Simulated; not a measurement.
The calculation used DFT PBE, scalar-relativistic, plane waves, PAW. All cells share a 420 eV cutoff and Γ-centred k meshes spaced at most about 0.3 Å⁻¹ (about 0.25 or finer for metals, 2π included). No spin polarisation.

These are static total energies at zero pressure.

Compare these two cells of Ta3AlN4, each relaxed at this level.

A.

```cif
data_structure
_symmetry_space_group_name_H-M 'P4/mmm'
_symmetry_Int_Tables_number 123
_cell_length_a 3.0808
_cell_length_b 3.0808
_cell_length_c 8.7453
_cell_angle_alpha 90.000
_cell_angle_beta 90.000
_cell_angle_gamma 90.000
_cell_volume 83.01
loop_
_atom_site_label
_atom_site_type_symbol
_atom_site_symmetry_multiplicity
_atom_site_Wyckoff_symbol
_atom_site_fract_x
_atom_site_fract_y
_atom_site_fract_z
_atom_site_occupancy
Ta1 Ta 2 g 0.00000 0.00000 0.75557 1
Ta2 Ta 1 c 0.50000 0.50000 0.00000 1
Al1 Al 1 d 0.50000 0.50000 0.50000 1
N1 N 1 a 0.00000 0.00000 0.00000 1
N2 N 2 h 0.50000 0.50000 0.27082 1
N3 N 1 b 0.00000 0.00000 0.50000 1
```

B.

```cif
data_structure
_symmetry_space_group_name_H-M 'P-6m2'
_symmetry_Int_Tables_number 187
_cell_length_a 2.9343
_cell_length_b 2.9343
_cell_length_c 11.2638
_cell_angle_alpha 90.000
_cell_angle_beta 90.000
_cell_angle_gamma 120.000
_cell_volume 83.99
loop_
_atom_site_label
_atom_site_type_symbol
_atom_site_symmetry_multiplicity
_atom_site_Wyckoff_symbol
_atom_site_fract_x
_atom_site_fract_y
_atom_site_fract_z
_atom_site_occupancy
Ta1 Ta 2 g 0.00000 0.00000 0.24252 1
Ta2 Ta 1 b 0.00000 0.00000 0.50000 1
Al1 Al 1 a 0.00000 0.00000 0.00000 1
N1 N 2 i 0.66667 0.33333 0.88607 1
N2 N 2 i 0.66667 0.33333 0.37138 1
```

Question: Which form is favoured at zero pressure, and by what margin per atom?

Answer: B is lower, by 132 meV/atom. A has Ta and Al ordered on rock salt sites, space group P4/mmm (No. 123), 10.4 Å³/atom and no gap on its mesh; B has Ta and Al ordered on tungsten carbide sites, space group P-6m2 (No. 187), 10.5 Å³/atom and no gap. In A, Ta on a site of symmetry 4mm is surrounded by 6 N at 2.14–2.24 Å, 8 Ta at 3.05–3.08 Å and 4 Al at 3.12 Å; Al has 2 N at 2.00 Å, 4 N at 2.18 Å, 4 Al at 3.08 Å and 8 Ta at 3.12 Å; around N on a site of symmetry 4/mmm lie 6 Ta at 2.14–2.18 Å; 3 more sites not described. In B, around Ta on a site of symmetry 3m lie 6 N at 2.23 Å, 1 Al at 2.73 Å and 7 Ta at 2.90–2.93 Å; Al has 6 N at 2.13 Å and 2 Ta at 2.73 Å; N on its first site is surrounded by 3 Al at 2.13 Å and 3 Ta at 2.23 Å; 2 more sites not described. Both come from invented guesses.

These runs have no spin–orbit coupling, which can matter for Ta. Cells relaxed within their symmetry can be saddle points.
